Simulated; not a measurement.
A trial cell of Ga2PtCl4, before relaxation:

```cif
data_structure
_symmetry_space_group_name_H-M 'P 1'
_symmetry_Int_Tables_number 1
_cell_length_a 3.9666
_cell_length_b 6.6736
_cell_length_c 6.6736
_cell_angle_alpha 108.577
_cell_angle_beta 90.000
_cell_angle_gamma 90.000
_cell_volume 167.45
loop_
_atom_site_label
_atom_site_type_symbol
_atom_site_fract_x
_atom_site_fract_y
_atom_site_fract_z
_atom_site_occupancy
Ga1 Ga 0.50000 0.49579 0.83818 1
Ga2 Ga 0.50000 0.83818 0.49579 1
Pt1 Pt 0.00000 0.22203 0.22203 1
Cl1 Cl 0.00000 0.49360 0.01839 1
Cl2 Cl 0.50000 0.48448 0.48448 1
Cl3 Cl 0.50000 0.01753 0.01753 1
Cl4 Cl 0.00000 0.01839 0.49360 1
```

Level of theory: DFT PBE, scalar-relativistic, plane waves, PAW. Cutoff 420 eV, Gaussian smearing, Γ-centred meshes. Cell and atoms relax first on a coarse mesh, the cell is then made exact in the group found at 0.06 to 0.08 Å, and last on a converged mesh; the steps can't lower the symmetry of their start. No spin polarisation.

A guess keeps its type if space group and coordination stay and the shape of the cell changes little (axis ratios within about 15 %, angles within 6°); the volume may change.

Question: Will the relaxed cell still be of the starting type?

Answer: It doesn't keep its type. The symmetry stays Amm2 (No. 38). The volume per atom grows by 44.8 %, from 23.9 to 34.6 Å³. The shortest distance goes from 2.32 Å (Ga–Cl) to 2.32 Å (Pt–Cl). Counting neighbours within 15 % of an atom's shortest distance, the start has Cl 2/3, Ga 3, Pt 6 and the end Cl 1/2, Ga 1, Pt 4. In detail, at the end Ga has 1 Cl at 2.53 Å and 2 Cl at 2.96 Å; Pt has 4 Cl at 2.32–2.33 Å; Cl on a site of symmetry m is surrounded by 1 Pt at 2.32 Å and 2 Ga at 2.96 Å; 2 more sites not described.

```
Ga Pt Cl
1.0
     4.48292    0.00000    0.00000
     0.00000    5.32158    5.08242
     0.00000   -5.32158    5.08242
Ga Pt Cl
2 1 4
Direct
  0.50000 0.56675 0.99016
  0.50000 0.99016 0.56675
  0.00000 0.10202 0.10202
  0.00000 0.32162 0.88578
  0.50000 0.66423 0.66423
  0.50000 0.03944 0.03944
  0.00000 0.88578 0.32162
```

Energies over the elements count from the elements' standard structures at the same level (Cl₂ as a molecule), with no fitted energy shifts.

Question: At what energy does it end?

Answer: −0.521 eV/atom.

The last run used an 8×6×6 mesh (in the run's order of axes) for its 7-atom cell and Gaussian smearing of 0.02 eV. No dispersion correction is applied, so the spacing and binding between layers, chains or molecules are poorly described. Spin–orbit coupling, which can matter for Pt, is left out. A later test with randomly moved atoms came back to the same energy, though modes that don't fit the test's cell weren't probed. Another cell of the same search, in P4/mmm, lies 96 meV/atom lower, so this cell isn't the stable form at this level.

In counts of neighbours, a slash parts the counts of unlike sites.

Cost: 7 of the runs behind this (inputs of 7 atoms; 1 unconverged or failed) lasted 19 s to 5.7 min of wall time each (median 29 s), on one thread of AMD EPYC 9R45 (Zen 5). Among them: PBE single point (2 runs), 19 to 21 s each; PBE cell relaxation (4 runs), 20 s to 5.7 min each. Launch command: `dft run input.yaml --threads 1 --pin off --max-ram 2560MiB --backend cpu --events-out ev --progress --plain --runs-dir out`. Each time covers all that its run computed. The hosts were shared with other jobs. The program was a development build.
